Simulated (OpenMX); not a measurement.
This OpenMX 3.8.5 run on TiBr2 needs a look.

Contents of TiBr2.dat:

```
System.CurrrentDirectory             ./
System.Name                          TiBr2
DATA.PATH                            ./DFT_DATA13
level.of.stdout                      1
level.of.fileout                     0
Species.Number                       2
<Definition.of.Atomic.Species
  Ti  Ti7.0-s2p2d1           Ti_CA13
  Br  Br7.0-s3p2d1           Br_CA13
Definition.of.Atomic.Species>

<Hubbard.U.values
  Ti  1s 0.0 2s 0.0 1p 0.0 2p 0.0 1d 8.0
  Br  1s 0.0 2s 0.0 3s 0.0 1p 0.0 2p 0.0 1d 0.0
Hubbard.U.values>

Atoms.Number                         3
Atoms.SpeciesAndCoordinates.Unit     FRAC
<Atoms.SpeciesAndCoordinates
    1  Ti    0.0000000000    0.0000000000    0.0000000000   6.500  5.500  off
    2  Br    0.6879000000    0.6879000000    0.2889000000   3.500  3.500  off
    3  Br    0.3121000000    0.3121000000    0.7111000000   3.500  3.500  off
Atoms.SpeciesAndCoordinates>

Atoms.UnitVectors.Unit               Ang
<Atoms.UnitVectors
     3.5509355600   -2.1767941300    0.0000000000
     3.5509355600    2.1767941300    0.0000000000
    -0.0034959400    0.0000000000    5.0075637700
Atoms.UnitVectors>

scf.XcType                           PBEsol
scf.SpinPolarization                 on
scf.Hubbard.U                        on
scf.Hubbard.Occupation               full
scf.ElectronicTemperature            580.226
scf.energycutoff                     400.0
scf.maxIter                          60
scf.EigenvalueSolver                 band
scf.Kgrid                            5 5 5
scf.Mixing.Type                      rmm-diis
scf.Init.Mixing.Weight               0.01
scf.Min.Mixing.Weight                0.001
scf.Max.Mixing.Weight                0.2
scf.Mixing.History                   8
scf.Mixing.StartPulay                20
scf.criterion                        1.0e-7
MD.Type                              nomd
```

Potentials or basis: OpenMX 2013 LDA set, Ti7.0-s2p2d1, Br7.0-s3p2d1, grid cutoff 400 Ry.

Command:

```sh
$ openmx TiBr2.dat -nt 1 > TiBr2.std
```

TiBr2.std:

```text
*******************************************************
 Welcome to OpenMX   Ver. 3.8.5
 Copyright (C), 2002-2014, T. Ozaki
 OpenMX comes with ABSOLUTELY NO WARRANTY.
 This is free software, and you are welcome to
 redistribute it under the constitution of the GNU-GPL.
*******************************************************

ERROR key=scf.XcType

SpinP_switch should be OFF for this exchange functional.
```

**Question.** What happened, and what is wrong with the input?

**Answer.** The input was rejected before any iteration. The input holds a flaw that was put in on purpose: functional word that the program does not know (scf.XcType = PBEsol; scf.maxIter = 60).

The LDA+U single point behind this (3 atoms in its input) lasted 0.03 s of wall time on one thread of Arm Neoverse V1. The host was shared, so the time is rough.
